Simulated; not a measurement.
**GaSb: the cell at several levels of theory**

The task here is to estimate one member of a computed series from the others.

The runs shown are made with an electronic-structure code. PAW datasets, plane waves, zero pressure. The structure was generated, not taken from experiment, and needn't be the ground state; spin polarisation is off.

## The system as given

Space group P6_3mc (No. 186), hexagonal; conventional cell a = 4.227 Å, c = 6.902 Å, 26.70 Å³ an atom. Around Ga lie 4 Sb at 2.59 Å; around Sb lie 4 Ga at 2.59 Å.

The structure in full:

```cif
data_structure
_symmetry_space_group_name_H-M 'P6_3mc'
_symmetry_Int_Tables_number 186
_cell_length_a 4.2268
_cell_length_b 4.2268
_cell_length_c 6.9024
_cell_angle_alpha 90.000
_cell_angle_beta 90.000
_cell_angle_gamma 120.000
_cell_volume 106.80
loop_
_atom_site_label
_atom_site_type_symbol
_atom_site_symmetry_multiplicity
_atom_site_Wyckoff_symbol
_atom_site_fract_x
_atom_site_fract_y
_atom_site_fract_z
_atom_site_occupancy
Ga1 Ga 2 b 0.33333 0.66667 0.00000 1
Sb1 Sb 2 b 0.33333 0.66667 0.37500 1
```

Set-up of the first run:

File input.yaml:

```yaml
crystal:
  lattice:
    - [4.2268395001, 0.0, 0.0]
    - [-2.1134197501, 3.6605503848, 0.0]
    - [0.0, 0.0, 6.9024289037]
  atoms:
    - { symbol: Ga, position: [0.3333333333, 0.6666666667, 0.0] }
    - { symbol: Ga, position: [0.6666666667, 0.3333333333, 0.5] }
    - { symbol: Sb, position: [0.3333333333, 0.6666666667, 0.375] }
    - { symbol: Sb, position: [0.6666666667, 0.3333333333, 0.875] }
kpoints:
  mp_grid: { grid: [6, 6, 4] }
hamiltonian:
  xc: pbe
scf:
  occupations: { method: fermi_dirac, width: 0.02 }
relax:
  f_tol: 0.005
  cell: {}
```

Launch:

```bash
> dft run input.yaml --threads 2 --pin off --max-ram 2211MiB --backend cpu --events-out ev --progress --plain --runs-dir out
```

Steps of the session up to this table: Relaxing with PBE; Relaxation with r2SCAN; PBEsol: cell and atoms; Relaxation with LDA; Relaxation with HSE06.

One of the session's tables, all rows but one given; the rest of the session is left out.

```
 level  a (Å)  c (Å)  volume (Å³/atom)
   PBE  4.384  7.216            30.025
r2SCAN      ?      ?                 ?
PBEsol  4.309  7.095            28.527
   LDA  4.265  7.015            27.627
 HSE06  4.331  7.113            28.882
```

**Question.** Estimate the row for r2SCAN.

**Answer.** a (Å): 4.324; c (Å): 7.120; volume (Å³/atom): 28.817. In the column «a (Å)» it lies between PBEsol (4.309) and HSE06 (4.331).

The volume runs from LDA (least) to PBE (most), a spread of 8.7 %, or 2.8 % in length if all axes shared it alike. The meshes differ: PBE 6×6×4, r2SCAN 6×6×4, PBEsol 6×6×4, LDA 6×6×4, HSE06 6×6×2.

Wall-clock times with 4 atoms in the input: PBEsol relaxation, 29 s; PBE relaxation, 29 s; LDA relaxation, 33 s; r2SCAN relaxation, 70 s; HSE06 relaxation, 5.9 min. They ran on 2 threads of Arm Neoverse N1. The times give a sense of scale, and aren't a controlled comparison. The hosts were shared with other jobs. The program was a development build.
